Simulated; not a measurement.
**Sn₅Ge₂Se polymorphs, one row open**

All numbers below come from an electronic-structure code, DFT PBE, scalar-relativistic, plane waves, PAW. All cells share a 420 eV cutoff and Γ-centred k meshes spaced about 0.3 Å⁻¹ or finer (0.25 for metals, 2π included). No spin polarisation.

Temperature and zero-point effects are left out. Rows are sorted by volume; energies count from the lowest form computed. Coordination counts Ge or Se atoms around Sn (for each partner element, those within 1.25 times its shortest distance or 1.15 times the sum of covalent radii, where it is the nearest in units of that sum or under 1.3; a plus sign parts groups by distance over the sum of covalent radii; the shortest distance is added where it exceeds 1.18 times the sum of covalent radii; a slash parts the counts of unlike sites). The table shows 5 of 6 forms computed.

| row | form | source | atoms | coordination | V (Å³/atom) | gap on mesh (eV) | ΔE (meV/atom) |
| --- | --- | --- | --- | --- | --- | --- | --- |
| 1 | P4/mmm | invented | 8 | Sn 2+4 from 3.3 Å/6 from 3.2 Å | 25.1 | 0 | ? |
| 2 | I4/mcm | invented | 16 | Sn 5/6 | 25.2 | 0 | 40 |
| 3 | Immm | invented | 8 | Sn 2 from 3.1 Å/5 | 25.9 | 0 | 87 |
| 4 | I4mm | invented | 8 | Sn 3/4 from 3.6 Å | 26.4 | 0 | 76 |
| 5 | R-3m | invented | 8 | Sn 3/6/6 from 4.2 Å | 26.4 | 0 | 0 |

The cell of row 1:

```yaml
crystal:
  lattice:
    - [5.54021, 0.00000, 0.00000]
    - [0.00000, 5.54021, 0.00000]
    - [0.00000, 0.00000, 6.54258]
  atoms:
    - { symbol: Sn, position: [0.50000, 0.00000, 0.25928] }
    - { symbol: Sn, position: [0.00000, 0.50000, 0.25928] }
    - { symbol: Sn, position: [0.50000, 0.00000, 0.74072] }
    - { symbol: Sn, position: [0.00000, 0.50000, 0.74072] }
    - { symbol: Sn, position: [0.00000, 0.00000, 0.00000] }
    - { symbol: Ge, position: [0.50000, 0.50000, 0.00000] }
    - { symbol: Ge, position: [0.00000, 0.00000, 0.50000] }
    - { symbol: Se, position: [0.50000, 0.50000, 0.50000] }
```

Q: Estimate the missing energy, and say where the row ranks.

A: 116 meV/atom, which puts it above row 3, the highest in the table. Counting Ge or Se atoms around Sn, row 1 has Sn 2+4 from 3.3 Å/6 from 3.2 Å and the lowest form (row 5) has Sn 3/6/6 from 4.2 Å.

An observed structure of this formula, if there is one, may be missing.

For metals, differences of a few meV/atom aren't resolved. Cells relaxed within their symmetry can be saddle points. Some candidate types were left out of the draw beforehand, so a known form may be missing.

The P4/mmm form, at 116 meV/atom, is the densest in the table and also the least favourable. Its Sn atoms have no Ge or Se neighbour closer than about 3.2 Å, and Se sits in a cage of equidistant Sn atoms. Such packing suits a simple metal, but it denies Se the few short, directional p bonds it forms in tin selenides, which is probably the main cost. Density alone doesn't set the order, since I4/mcm is almost as compact yet lies at only 40 meV/atom.

In the lowest form, R-3m, one Sn site has no Ge or Se nearer than 4.2 Å, which suggests Sn-rich regions beside others where Sn bonds to Ge or Se. That fits the weak tendency of Sn and Ge to form compounds and the stronger Sn–Se bond. Separation of this kind isn't sufficient, however, as I4mm also has a remote Sn site and lies at 76 meV/atom. The ranking doesn't show whether even R-3m would resist decomposition into tin selenide and the elements.

Cost: 12 of the runs behind this (inputs of 8 to 16 atoms; 1 unconverged or failed) lasted 26 s to 13 min of wall time each (median 1.9 min), on one thread of Intel Xeon 6975P-C (Granite Rapids). Launch command: `dft run input.yaml --threads 1 --pin off --max-ram 2560MiB --backend cpu --events-out ev --progress --plain --runs-dir out`. The hosts were shared, and the program was a development build.
